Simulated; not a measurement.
Theory: DFT PBE, scalar-relativistic, plane waves, PAW. All cells share a 420 eV cutoff and Γ-centred k meshes spaced at most about 0.3 Å⁻¹ (about 0.25 or finer for metals, 2π included). No spin polarisation in the final relaxations.

Temperature and zero-point effects are left out. All come from trial cells, and lower structures may exist.

Problem. These unrelaxed guesses for BeTeS₃ are each relaxed within their symmetry. Order them by the energy at which they end, lowest first.
A.

Space group P6/mmm (No. 191). a = 6.449 Å, b = 6.449 Å, c = 6.626 Å, α = 90.00°, β = 90.00°, γ = 120.00°
| atom | site | symmetry | x | y | z |
| --- | --- | --- | --- | --- | --- |
| Be | 2c | -6m2 | 0.3333 | 0.6667 | 0.0000 |
| Te | 2d | -6m2 | 0.3333 | 0.6667 | 0.5000 |
| S | 4h | 3m. | 0.3333 | 0.6667 | 0.7737 |
| S | 1b | 6/mmm | 0.0000 | 0.0000 | 0.5000 |
| S | 1a | 6/mmm | 0.0000 | 0.0000 | 0.0000 |

B.

Space group Cmmm (No. 65). a = 6.632 Å, b = 6.722 Å, c = 4.449 Å, α = 90.00°, β = 90.00°, γ = 90.00°
```tsv
atom	site	symmetry	x	y	z
Be	2b	mmm	0.5000	0.0000	0.0000
Te	2d	mmm	0.0000	0.0000	0.5000
S	4e	..2/m	0.2500	0.7500	0.0000
S	2c	mmm	0.5000	0.0000	0.5000
```

C.

Space group P4mm (No. 99). a = 4.392 Å, b = 4.392 Å, c = 4.741 Å, α = 90.00°, β = 90.00°, γ = 90.00°
```json
{"atom": "Be", "site": "1b", "symmetry": "4mm", "x": "0.5000", "y": "0.5000", "z": "0.6228"}
{"atom": "Te", "site": "1a", "symmetry": "4mm", "x": "0.0000", "y": "0.0000", "z": "0.0510"}
{"atom": "S", "site": "2c", "symmetry": "2mm.", "x": "0.5000", "y": "0.0000", "z": "0.6961"}
{"atom": "S", "site": "1b", "symmetry": "4mm", "x": "0.5000", "y": "0.5000", "z": "0.1626"}
```

D.

Space group P-6m2 (No. 187). a = 4.578 Å, b = 4.578 Å, c = 5.652 Å, α = 90.00°, β = 90.00°, γ = 120.00°
```
atom  site  symmetry       x       y       z
  Be    1b      -6m2  0.0000  0.0000  0.5000
  Te    1c      -6m2  0.3333  0.6667  0.0000
   S    2i       3m. 0.6667  0.3333  0.7552
   S    1d      -6m2  0.3333  0.6667  0.5000
```

Solution. D (ends in P-6m2, 0 meV/atom), C (ends in P4mm, 90 meV/atom), B (ends in Pm-3m, cubic perovskite type, 0.38 eV/atom), A (ends in P6/mmm, 0.57 eV/atom).

Weakly bound directions are ill-defined at this level, which has no dispersion term (P-6m2, P4mm, P6/mmm), and this can change margins and order among such cells. Spin–orbit coupling, which can matter for Te, is left out. Cells relaxed within their symmetry can be saddle points. Some candidate types were left out of the draw beforehand, so a known form may be missing.

Run times: 4 of the runs behind this (PBE cell relaxation; inputs of 5 to 10 atoms) took 40 s to 3 min of wall time each, on one thread of Arm Neoverse V1. Launch command: `dft run input.yaml --threads 1 --pin off --max-ram 2560MiB --backend cpu --events-out ev --progress --plain --runs-dir out`. The hosts were shared, and the program was a development build.
